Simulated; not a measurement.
ScPtO3, a known structure type with other elements, at an estimated volume

```xyz
10
Lattice="3.1293 -0.0323 -0.0242 1.6160 -4.9263 -0.0025 0.0569 0.0143 -7.2731" Properties=species:S:1:pos:R:3 pbc="T T T"
O     3.2726   -0.9890   -5.3273
O     1.6942   -4.2672   -1.7267
Sc    1.5106   -2.4100   -5.4402
Sc    3.1301   -2.4404   -1.8734
O     3.2388   -3.6617   -6.9401
O     1.4851   -1.2434   -3.3433
O     1.4939   -1.2130   -0.4028
O     3.3752   -3.7240   -3.9610
Pt    4.6389   -4.8791   -0.0271
Pt    3.0873   -0.0796   -3.6858
```

Single point with r2SCAN, no spin polarisation. Cutoff 500 eV, PAW datasets, 6×4×3 (shifted by 0.5, 0, 0.5 steps) k mesh, fermi-dirac filling (width 0.1 eV).

(1) What happens at the Fermi level?

(2) Is the cell too large or too small?

(3) Describe some of the short contacts.

(4) Which atom feels the largest force, and which way?

(5) Which element gives electrons and which takes them?

Origin: a known structure type with other elements, at an estimated volume, so it need not be a known compound. Caveats: many states at the Fermi level without spin polarisation, so a magnetic state may lie lower; the k mesh is coarse if the cell is a metal; atoms or cell far from equilibrium.

## Answers

(1) It is a metal, with about 6.8 states/eV a cell as the mean within 0.25 eV of the Fermi level, mostly Pt d (40 %), Sc d (28 %) and O p (20 %).

(2) The pressure is 11.0 GPa (compression positive), so with the atoms held at these fractions the cell would first expand; the forces are large, so a full relaxation may end otherwise. The principal stresses 3.6, 8.2, 21.2 GPa differ, so its shape would change too.

(3) O–Pt at 1.83 Å: least valence density 1.35 e/Å³ and ELF 0.37 there. O–Sc at 2.00 Å: least valence density 0.65 e/Å³ and ELF 0.19 there. These are pseudo-fields; inside the PAW spheres they differ from the all-electron ones.

(4) The largest is on Pt9: 6.41 eV/Å, components (2.48, -4.01, 4.35). It makes 143° with the line to a nearest neighbour, O2 at 1.83 Å, pointing away from it.

(5) Bader charges in e: Sc +1.95 to +1.99, Pt +1.40, O -1.15 to -1.08. In the mean Sc gives up most and O takes most.

Time and hardware: the run behind this (10 atoms in its input) took 2.6 min on one thread (processor not recorded). The program was a development build.
